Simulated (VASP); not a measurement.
## From an unnamed-code input to VASP: CdO (distorted rocksalt)

Unnamed-code input

```yaml
crystal:
  lattice:
    - [-0.0011, 2.4078, 2.3576]
    - [2.2452, 0.0367, 2.3198]
    - [2.2737, 2.3984, 0.0082]
  atoms:
    - { symbol: Cd, position: [0.0072, 0.984, 0.9935] }
    - { symbol: O, position: [0.5049, 0.5158, 0.492] }
kpoints:
  mp_grid: { grid: [8, 8, 8] }
hamiltonian:
  xc: pbesol
scf:
  occupations: { method: fermi_dirac, width: 0.02 }
  n_extra_bands: 4
output:
  forces: true
  stress: true
  eigenvalues: true
```

Question: Which VASP files do the same job?

Answer: 

INCAR

```
LASPH = .TRUE.
IBRION = -1
SIGMA = 0.02
LWAVE = .FALSE.
LCHARG = .FALSE.
ISMEAR = -1
NELM = 120
ISIF = 2
EDIFF = 1E-7
ENCUT = 520
NBANDS = 16
PREC = Accurate
GGA = PS
NSW = 0
LREAL = .FALSE.
```

KPOINTS

```
KPOINTS created by Atomic Simulation Environment
0
Gamma
8 8 8
0 0 0
```

POSCAR

```
Cd O
 1.0000000000000000
    -0.0011000000000000    2.4077999999999999    2.3576000000000001
     2.2452000000000001    0.0367000000000000    2.3197999999999999
     2.2736999999999998    2.3984000000000001    0.0082000000000000
 Cd  O
   1   1
Cartesian
  4.4681898300000000  2.4362593600000002  2.3078046200000002
  2.2761791699999998  2.4146408799999999  2.3909394800000001
```

VASP ran with the recommended PBE PAW datasets (18 valence electrons in the cell). Other inputs would serve too.

```tsv
	unnamed code	VASP
gap between bands v and c on the k mesh	-0.58 eV (bands overlap: a metal)	-0.60 eV (bands overlap: a metal)
least direct gap on the k mesh	0.93 eV	0.87 eV
pressure	5.1 GPa	7.0 GPa
largest force	0.50 eV/Å	0.55 eV/Å
```

The two codes use different PAW datasets and cutoffs. VASP's cell holds 18 valence electrons and the unnamed code's 26. The unnamed code's stress includes a Pulay correction; VASP's doesn't.
